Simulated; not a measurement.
**ThSb2 (UAs2 type): other levels of theory at one geometry**

The task here is to estimate one member of a computed series from the others.

Computed with an electronic-structure code (DFT at several levels, plane waves, PAW, unless a step's input says otherwise).

## The starting structure

It takes space group P4/nmm (No. 129, tetragonal). Conventional cell: a = 4.423 Å, b = 4.423 Å, c = 9.150 Å, α = 90.00°, β = 90.00°, γ = 90.00°. Th (site symmetry 4mm) has 9 Sb at 3.23 to 3.36 Å as nearest neighbours. Around Sb (site symmetry 4mm) lie 5 Th at 3.23 to 3.28 Å. Sb (site symmetry -4m2) is surrounded by 4 Sb at 3.13 Å and 4 Th at 3.36 Å.

Structure file:

```
Th Sb
1.0
     4.42316    0.00000    0.00000
     0.00000    4.42316    0.00000
     0.00000    0.00000    9.14975
Th Sb
2 4
Cartesian
  2.2116 0.0000 2.5342
  0.0000 2.2116 6.6156
  2.2116 0.0000 5.8150
  0.0000 2.2116 3.3348
  0.0000 0.0000 0.0000
  2.2116 2.2116 0.0000
```

This cell comes from an earlier session at PBE: 29.835 Å³/atom at 0.00 GPa, on a 6×6×4 mesh, a metal on this mesh.

Levels to run: PBE+SOC; r²SCAN; PBEsol; LDA; HSE06. Hardware: 4 threads of an x86-64 CPU, shared host.

The first run:

input.yaml

```yaml
crystal:
  lattice:
    - [4.4231585641, 0.0, 0.0]
    - [0.0, 4.4231585641, 0.0]
    - [0.0, 0.0, 9.1497527138]
  atoms:
    - { symbol: Th, position: [0.5, 0.0, 0.2769686853] }
    - { symbol: Th, position: [0.0, 0.5, 0.7230313147] }
    - { symbol: Sb, position: [0.5, 0.0, 0.6355334251] }
    - { symbol: Sb, position: [0.0, 0.5, 0.3644665749] }
    - { symbol: Sb, position: [0.0, 0.0, 0.0] }
    - { symbol: Sb, position: [0.5, 0.5, 0.0] }
basis:
  ecutwfc: 420
  ecutrho_ratio: 4
kpoints:
  mp_grid: { grid: [6, 6, 4] }
hamiltonian:
  xc: pbe
scf:
  occupations: { method: gaussian, width: 0.05 }
output:
  forces: true
  stress: true
  eigenvalues: true
  populations: true
  hubbard: { sites: [{ species: Th, l: f }] }
  dos: { projected: true, de: 0.02 }
magnetization:
  noncollinear: true
  spin_orbit: true
```

Run with:

```sh
$ dft run input.yaml --threads 4 --pin off --max-ram 6144MiB --backend cpu --events-out ev --progress --plain --runs-dir out
```

Steps of the session up to this table: PBE+SOC; r²SCAN; PBEsol; LDA; HSE06.

One of the session's tables, all rows but one given; the rest of the session is left out.

| level | pressure (GPa) |
| --- | --- |
| PBE | 0.0 |
| LDA | -4.5 |
| PBEsol | -3.1 |
| PBE+SOC | -0.1 |
| r²SCAN | 0.0 |
| HSE06 | ? |

Q: Estimate the row for HSE06 from the others.

The run gave: pressure (GPa): -1.3. In the column «pressure (GPa)» it lies between PBEsol (-3.1) and PBE+SOC (-0.1).

The pressure runs from -4.5 GPa (LDA) to 0.0 GPa (r²SCAN); a negative pressure means that level wants a smaller cell, a positive one a larger cell. Total energies of different levels have different zeros and can't be compared.

Caveats from the session: Warnings in the runs' records: stress exchange threshold loose, filled band counts differ across k points, stress scf threshold loose.

Wall time of the runs with 6 atoms in the input: LDA single point, 6.5 s; PBEsol single point, 6.6 s; r2SCAN single point, 15 s; PBE single point, 34 s; PBE single point with spin-orbit coupling, 65 s; HSE06 single point, 3.7 min. They ran on 4 threads of Arm Neoverse V1 (where recorded). The times give a sense of scale, and aren't a controlled comparison. Some machines were shared, so the times are rough. The program was a development build.
